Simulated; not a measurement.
The calculation used DFT PBE, scalar-relativistic, plane waves, PAW. All cells share a 420 eV cutoff and Γ-centred k meshes spaced about 0.3 Å⁻¹ or finer (0.25 for metals, 2π included). No spin polarisation in the final relaxations.

All energies are static (0 K, no zero-point motion). All come from trial cells, and lower structures may exist.

**Question.** These unrelaxed guesses for Zn₂Pb₃ are each relaxed within their symmetry. Order them by the energy at which they end, lowest first.
A.

```
CELL_PARAMETERS angstrom
4.55430 0.00000 0.00000
-2.27715 3.94414 0.00000
0.00000 0.00000 8.05849
ATOMIC_POSITIONS crystal
Zn 0.33333 0.66667 0.00000
Zn 0.66667 0.33333 0.00000
Pb 0.00000 0.00000 0.00000
Pb 0.33333 0.66667 0.50000
Pb 0.66667 0.33333 0.50000
```

B.

```
CELL_PARAMETERS angstrom
4.73852 0.00000 0.00000
-2.36926 4.10368 0.00000
0.00000 0.00000 5.85878
ATOMIC_POSITIONS crystal
Zn 0.33333 0.66667 0.16642
Zn 0.66667 0.33333 0.83358
Pb 0.00000 0.00000 0.00000
Pb 0.33333 0.66667 0.64394
Pb 0.66667 0.33333 0.35606
```

C.

```
CELL_PARAMETERS angstrom
3.14277 -3.75489 0.00000
3.14277 3.75489 0.00000
0.00000 0.00000 4.97189
ATOMIC_POSITIONS crystal
Zn 0.50000 0.50000 0.75991
Zn 0.50000 0.50000 0.24009
Pb 0.76343 0.23657 0.50000
Pb 0.23657 0.76343 0.50000
Pb 0.00000 0.00000 0.00000
```

D.

```
CELL_PARAMETERS angstrom
3.80500 0.00000 0.00000
0.00000 3.80500 0.00000
0.00000 0.00000 7.77765
ATOMIC_POSITIONS crystal
Zn 0.50000 0.00000 0.26216
Zn 0.00000 0.50000 0.73784
Pb 0.00000 0.50000 0.36525
Pb 0.50000 0.00000 0.63475
Pb 0.50000 0.50000 0.00000
```

**Answer.** B (ends in P-3m1, 0 meV/atom), D (ends in P-4m2, 15 meV/atom), C (ends in Cmmm, 80 meV/atom), A (ends in P6/mmm, 107 meV/atom). Even the lowest end lies +0.14 eV/atom against the elements.

The k mesh leaves some 4 meV/atom of noise in the energy of each metallic cell. Spin–orbit coupling, which can matter for Pb, is left out. Cells relaxed within their symmetry can be saddle points. Some types were kept out of the candidates beforehand, so the set may lack a known form.

Time and hardware: 8 of the runs behind this (PBE cell relaxation; inputs of 5 atoms) took 16 s to 2.5 min of wall time each (median 38 s), on one thread of Intel Xeon Platinum 8375C (Ice Lake). Launch command: `dft run input.yaml --threads 1 --pin off --max-ram 2560MiB --backend cpu --events-out ev --progress --plain --runs-dir out`. The hosts were shared, so the times are rough. The program was a development build.
